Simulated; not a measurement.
Trial structures of Sr2AlO: starts and ends

Theory: DFT PBE, scalar-relativistic, plane waves, PAW. Settings: cutoff 420 eV, Γ-centred meshes spaced at most about 0.3 Å⁻¹, and about 0.25 Å⁻¹ or finer for metals (2π included), Gaussian smearing. No spin polarisation in the final relaxations.

Each guess was relaxed in cell and atoms at zero pressure, within the symmetry of its start. Temperature and zero-point effects are left out. Coordination counts Al or Sr atoms around O (for each partner element, those within 1.25 times its shortest distance or 1.15 times the sum of covalent radii, where it is the nearest in units of that sum or under 1.3; a plus sign parts groups by distance over the sum of covalent radii; the shortest distance is added where it exceeds 1.18 times the sum of covalent radii).

```tsv
guess	made from	start group	V start (Å³/atom)	end group	V end (Å³/atom)	coordination at the end	gap on mesh (eV)	E over the lowest end (meV/atom)
1	random cell	P6/mmm	23.2	P6/mmm	41.7	O 2	0	681
2	CdHgSe2 type	P-4m2	23.3	P-4m2	30.8	O 4	0	0
3	random cell	P6/mmm	21.2	?	?	?	?	?
4	random cell	P6mm	25.8	P6/mmm	25.3	O 2+6	0	292
5	HoAgSn2 type	P4/mmm	19.6	P4/mmm	24.8	O 8 from 3.2 Å	0	562
6	HfTiN2 type	P4/mmm	17.3	P4/mmm	27.7	O 6	0	491
```

Guess 3 as it starts:

```cif
data_structure
_symmetry_space_group_name_H-M 'P6/mmm'
_symmetry_Int_Tables_number 191
_cell_length_a 4.8059
_cell_length_b 4.8059
_cell_length_c 8.4784
_cell_angle_alpha 90.000
_cell_angle_beta 90.000
_cell_angle_gamma 120.000
_cell_volume 169.59
loop_
_atom_site_label
_atom_site_type_symbol
_atom_site_symmetry_multiplicity
_atom_site_Wyckoff_symbol
_atom_site_fract_x
_atom_site_fract_y
_atom_site_fract_z
_atom_site_occupancy
Sr1 Sr 2 c 0.33333 0.66667 0.00000 1
Sr2 Sr 1 b 0.00000 0.00000 0.50000 1
Sr3 Sr 1 a 0.00000 0.00000 0.00000 1
Al1 Al 2 d 0.33333 0.66667 0.50000 1
O1 O 2 e 0.00000 0.00000 0.23789 1
```

Question: Predict the end of this guess and its energy over the lowest end.

Answer: It ends in space group P6/mmm (No. 191), with a = 6.627 Å, c = 8.875 Å, 42.2 Å³/atom and no gap. It lies 1.02 eV/atom over the lowest end, above guess 1 and so the highest of the set. Counting Al or Sr atoms around O, this end has O 2 and the lowest (guess 2) has O 4.

```
CELL_PARAMETERS angstrom
6.62714 0.00000 0.00000
-3.31357 5.73927 0.00000
0.00000 0.00000 8.87504
ATOMIC_POSITIONS crystal
Sr 0.33333 0.66667 0.00000
Sr 0.66667 0.33333 0.00000
Sr 0.00000 0.00000 0.50000
Sr 0.00000 0.00000 0.00000
Al 0.33333 0.66667 0.50000
Al 0.66667 0.33333 0.50000
O 0.00000 0.00000 0.24744
O 0.00000 0.00000 0.75256
```

Energies over the elements count from the elements' standard structures at the same level (O₂ as a molecule), with no fitted energy shifts.

Question: Is the lowest end bound against the elements?

Answer: Yes: its formation energy is −1.05 eV/atom. A negative formation energy is needed for stability but isn't enough: competing phases decide.

In P-4m2, P6/mmm at 25.3 Å³/atom, P4/mmm at 27.7 Å³/atom, P4/mmm at 24.8 Å³/atom, P6/mmm at 41.7 Å³/atom an odd number of electrons in the primitive cell allows no gap without spin; a larger cell or a magnetic state could open one. Cells relaxed within their symmetry can be saddle points. A lower structure may well exist outside this small set. Some structure types and database cells were kept out of the candidates from the start, so a known form may be missing.

Timing: 6 of the runs behind this (PBE cell relaxation; inputs of 4 to 8 atoms) took 64 s to 2.5 min of wall time each (median 75 s), on one thread of Arm Neoverse V1. Launch command: `dft run input.yaml --threads 1 --pin off --max-ram 2560MiB --backend cpu --events-out ev --progress --plain --runs-dir out`. The hosts were shared, so the times are rough. The program was a development build.
